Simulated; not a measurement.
# CoCl2 (element-swapped structure): how the settings move a single-point run

Question: which choices in the input matter for CoCl2 (element-swapped structure)?

Method: reference: DFT PBEsol+U, plane waves, PAW, scalar-relativistic, collinear spin.

### Step 1. The structure to begin with

It takes space group P4_2/mnm (No. 136, tetragonal). Conventional cell: a = 5.855 Å, b = 5.855 Å, c = 3.849 Å, α = 90.00°, β = 90.00°, γ = 90.00°. Co (site symmetry mmm) has 6 Cl at 2.52 Å as nearest neighbours. Cl (site symmetry m2m) has 3 Co at 2.52 Å as nearest neighbours.

Structure file:

```xyz
6
Lattice="5.8546 0.0000 0.0000 0.0000 5.8546 0.0000 0.0000 0.0000 3.8485" Properties=species:S:1:pos:R:3 pbc="T T T"
Co    0.0000    0.0000    0.0000
Co    2.9273    2.9273    1.9243
Cl    1.7798    1.7798    0.0000
Cl    4.0748    4.0748    0.0000
Cl    4.7071    1.1475    1.9243
Cl    1.1475    4.7071    1.9243
```

### Step 2. The reference run

File input.yaml:

```yaml
crystal:
  lattice:
    - [5.85455868, 0.0, 0.0]
    - [0.0, 5.85455868, 0.0]
    - [0.0, 0.0, 3.84850396]
  atoms:
    - { symbol: Co, position: [0.0, 0.0, 0.0], spin: 2.5 }
    - { symbol: Co, position: [0.5, 0.5, 0.5], spin: -2.5 }
    - { symbol: Cl, position: [0.304, 0.304, 0.0] }
    - { symbol: Cl, position: [0.696, 0.696, 0.0] }
    - { symbol: Cl, position: [0.804, 0.196, 0.5] }
    - { symbol: Cl, position: [0.196, 0.804, 0.5] }
kpoints:
  mp_grid: { grid: [3, 3, 5], shift: [0, 0, 0] }
magnetization:
  spin_polarized: true
scf:
  occupations: { method: fermi_dirac }
hamiltonian:
  pseudopotentials: { kind: paw }
  xc: pbesol
  hubbard:
    projectors: all-electron-ortho-atomic
    sites: [{ species: Co, l: d, u_eff: 1.6 }]
basis:
  ecutwfc: 420
output:
  forces: true
  stress: true
  eigenvalues: true
```

The run is started by

```sh
dft run input.yaml --threads 1 --pin off --max-ram 2560MiB --backend cpu --events-out ev --progress --plain --runs-dir out
```

### Step 3. Variant: ecutwfc 40.4 Ry

Edit input.yaml of step 2 so:

```diff
@@ -25,3 +25,3 @@
 basis:
-  ecutwfc: 420
+  ecutwfc: "40.4 Ry"
 output:
```

### Step 4. Variant: mp_grid.shift [0.5, 0.5, 0.5], accuracy high

Edit input.yaml of step 2 so:

```diff
@@ -13,3 +13,3 @@
 kpoints:
-  mp_grid: { grid: [3, 3, 5], shift: [0, 0, 0] }
+  mp_grid: { grid: [3, 3, 5], shift: [0.5, 0.5, 0.5] }
 magnetization:
@@ -30 +30,2 @@
   eigenvalues: true
+accuracy: high
```

### Step 5. Changed: scf.algorithm density_mixing, dispersion d4

Edit input.yaml of step 2 so:

```diff
@@ -18,2 +18,3 @@
   occupations: { method: fermi_dirac }
+  algorithm: density_mixing
 hamiltonian:
@@ -24,2 +25,3 @@
     sites: [{ species: Co, l: d, u_eff: 1.6 }]
+  dispersion: d4
 basis:
@@ -30 +32,5 @@
   eigenvalues: true
+  write_density: true
+  write_potential: true
+  elf: true
+  volumetric_format: npy
```

### Step 6. A run with other settings

Edit input.yaml of step 2 so:

```diff
@@ -18,2 +18,3 @@
   occupations: { method: fermi_dirac }
+  max_iter: 60
 hamiltonian:
@@ -25,3 +26,3 @@
 basis:
-  ecutwfc: 420
+  ecutwfc: "30 meV"
 output:
```

(Steps that only read results are left out.)

**Question.** What will these runs give? Wanted: for each run, ending; energy change; pressure; abs. moment; force.

As calculated:

| run | ending | energy change | pressure (GPa) | abs. moment (μB) | force (eV/Å) | cycles | time |
| --- | --- | --- | --- | --- | --- | --- | --- |
| reference | converged | 0 | -6.9 | 5.54 | 0.21 | 21 | 29 s |
| 1: ecutwfc 40.4 Ry | converged | -1.5 meV/atom | -6.9 | 5.54 | 0.20 | 24 | 51 s |
| 2: mp_grid.shift [0.5, 0.5, 0.5], accuracy high | converged | -0.2 meV/atom | -6.9 | 5.54 | 0.21 | 24 | 38 s |
| 3: scf.algorithm density_mixing, dispersion d4 | converged | -128.4 meV/atom (offset of the dispersion model) | -7.8 | 5.54 | 0.20 | 29 | 23 s |
| 4: ecutwfc 30 meV | refused | - | - | - | - | - | 0.13 s |

Times don't compare one to one where runs were asked for different outputs or read a saved state (see the inputs); cycles may leave out searches for a lower state.

Residual by cycle in the longest SCF loop of each run; runs are numbered as in the table. The quantity is the density residual dr2, in eV.

```
cycle  reference    run 1    run 2    run 3
    1        223      223      222      223
    4       1.25     1.23     1.24     1.23
    6      0.248      1.8    0.589    0.531
    9     0.0284    0.177    0.167    0.336
   11     0.0166    0.231  0.00643    0.458
   14     5.1e-4   0.0998  0.00149  0.00109
   16     5.6e-6  0.00931   1.4e-5   0.0165
   19     2.0e-8   5.4e-5   8.0e-8   1.5e-5
   21     4.8e-9   9.9e-6   5.9e-9   6.4e-8
   24          -   5.0e-8  2.9e-11   2.9e-8
   26          -        -        -   0.0977
   29          -        -        -   4.0e-9
```

What this shows: Of the converged runs whose energies compare with the reference's, «ecutwfc 40.4 Ry» moves the energy most (-1.5 meV/atom). The pressure spans -7.8 to -6.9 GPa over the reference and the converged variants. 1 of the 4 altered inputs did not end normally.

The reference is no final answer either: its magnetic state comes from one start and may not be the lowest; the structure is made up and not relaxed.

Timing: 4 of the runs behind this (inputs of 6 atoms) took 23 to 51 s of wall time each, on one thread of Intel Xeon 6975P-C (Granite Rapids). The hosts were shared, and the program was a development build.
